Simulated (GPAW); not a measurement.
Here is a GPAW 26.7.0 calculation.

The input run.py:

```python
from ase import Atoms
from ase.dft.bandgap import bandgap
from ase.io import write
from ase.units import GPa
from gpaw import GPAW, PW

atoms = Atoms(['Ag', 'Au'],
              cell=[[0.0, 2.58377713, 2.58377713],
                    [2.58377713, 0.0, 2.58377713],
                    [2.58377713, 2.58377713, 0.0]],
              scaled_positions=[[0.5, 0.5, 0.5],
                                [0.0, 0.0, 0.0]],
              pbc=True)

calc = GPAW(mode=PW(450),
            xc='PBE',
            kpts={'size': (7, 7, 7), 'gamma': True},
            occupations={'name': 'fermi-dirac', 'width': 0.05},
            nbands=27,
            maxiter=120,
            txt='gpaw.txt')
atoms.calc = calc
energy = atoms.get_potential_energy()
forces = atoms.get_forces()
stress = atoms.get_stress()
calc.write('gs.gpw')
write('result.traj', atoms)
print(f'Energy: {energy:.6f} eV')
print('Forces (eV/A):')
print(forces.round(4))
print('Stress (GPa):', (stress / GPa).round(3))
print('Fermi level:', round(calc.get_fermi_level(), 4), 'eV')
print(f'Gap: {bandgap(calc)[0]:.4f} eV, direct: {bandgap(calc, direct=True)[0]:.4f} eV')
```

Potentials or basis: GPAW PAW data sets (gpaw-data 1.2.1), pw.

Run with:

```console
$ OMP_NUM_THREADS=1 python run.py
```

Question: Predict the pressure.

Answer: 27.2 GPa.

Question: What does it give for the band gap on the k mesh?

Answer: None (metal or under the smearing width).

Caveat: with these Cu and Au data sets, volumes or pressures lay over 1.5 % or 2 GPa off other programs in two to four cells of ten; the cutoff is short for stress and forces, so pressures can be off by a GPa or more; so large a pressure means that the cell lies far from this level's equilibrium, or that cutoff or potentials fall short. The run has no spin-orbit coupling, so splittings on Au are missing.

Cost: a run of the PBE single point behind this (2 atoms in its input) took 11 s of wall time on one thread of Arm Neoverse V1. The host was shared with other jobs.
